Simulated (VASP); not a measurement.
Input of a VASP 6.6.1 run:

Contents of INCAR:

```
PREC = Accurate ; ENCUT = 520
EDIFF = 1E-6 ; ISMEAR = 0
SIGMA = 0.1 ; LREAL = False
LASPH = True ; NELM = 100
ALGO = Fast ; ISIF = 2
LWAVE = False ; LCHARG = False
GGA = PE ; NBANDS = 24
```

File KPOINTS:

```
regular mesh
0
Gamma
  14 14 6
```

File POSCAR:

```
La2SiO
1.0
    3.2644632588      0.0000000000      0.0000000000
    0.0000000000      3.2644632588      0.0000000000
    0.0000000000      0.0000000000      7.4393793104
La Si O
2 1 1
Direct
    0.5000000000      0.5000000000      0.2808770886
    0.5000000000      0.5000000000      0.7191229114
    0.0000000000      0.0000000000      0.0000000000
    0.0000000000      0.0000000000      0.5000000000
```

Potentials or basis: VASP PAW PBE potentials, release 64 (La, Si, O).

The run is started by

```sh
$ cat potpaw_PBE.64/La/POTCAR potpaw_PBE.64/Si/POTCAR potpaw_PBE.64/O/POTCAR > POTCAR
$ mpirun -np 1 vasp_std > vasp.out
```

(1) Estimate the band gap on the k mesh.

(2) What does it give for the pressure?

(3) What does it give for the largest force?

Results:

(1) none (metal or under the smearing width).

(2) -0.1 GPa.

(3) 0.010 eV/Å.

Run time: the PBE single point behind this (4 atoms in its input) took 19 min on one MPI rank of Intel Xeon Platinum 8375C (Ice Lake). The host was shared, so the time is rough.
